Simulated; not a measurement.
System: Mn$_{2}$Ga$_{2}$S$_{5}$, a cell derived from the structure in space group 164 by a strain and random displacements, 9 atoms in the cell.

All numbers below come from PBE, all-electron LAPW, point nucleus (development build).

k-mesh 4×4×1 Γ-centred; Fermi–Dirac smearing of 0.15 eV; starting moments Mn1 5, Mn2 5 μB.

```xyz
9
Lattice="3.7070 -0.0851 0.0605 -1.9272 3.1987 -0.0576 0.2488 -0.1297 15.4362" Properties=species:S:1:pos:R:3:forces:R:3 pbc="T T T" pressure_GPa=0.83
Mn   -0.0519    1.9815    1.6521   -0.0012    0.0833   -0.1344
Mn    1.9247    0.9017    4.6404   -0.6511   -0.2520   -0.0339
Ga   -0.0085    1.9815    8.2522    0.8508   -0.0592   -1.2067
Ga    1.9343    0.8434   13.4850   -0.1695   -0.3730    0.8873
S     1.7578    2.9770    3.1438    0.1869    0.0562   -0.0148
S    -0.0751    1.9413    5.9071    0.5823    0.2615    0.5573
S     1.8152    0.9381    0.3624   -0.1236   -0.1087   -0.2094
S     0.0746    1.8663   12.4920    0.3305    0.3494   -0.3633
S     1.9593    0.8731    9.2448   -1.0050    0.0425    0.5179
```

Forces are in eV/Å.

```json
{
 "Largest force": "1.478 eV/Å on Ga3",
 "Net moment": "8.98 μB"
}
```

The k-mesh is coarse, so these values belong to this mesh and can lie far from the converged ones. One magnetic order was tried; another may lie lower.
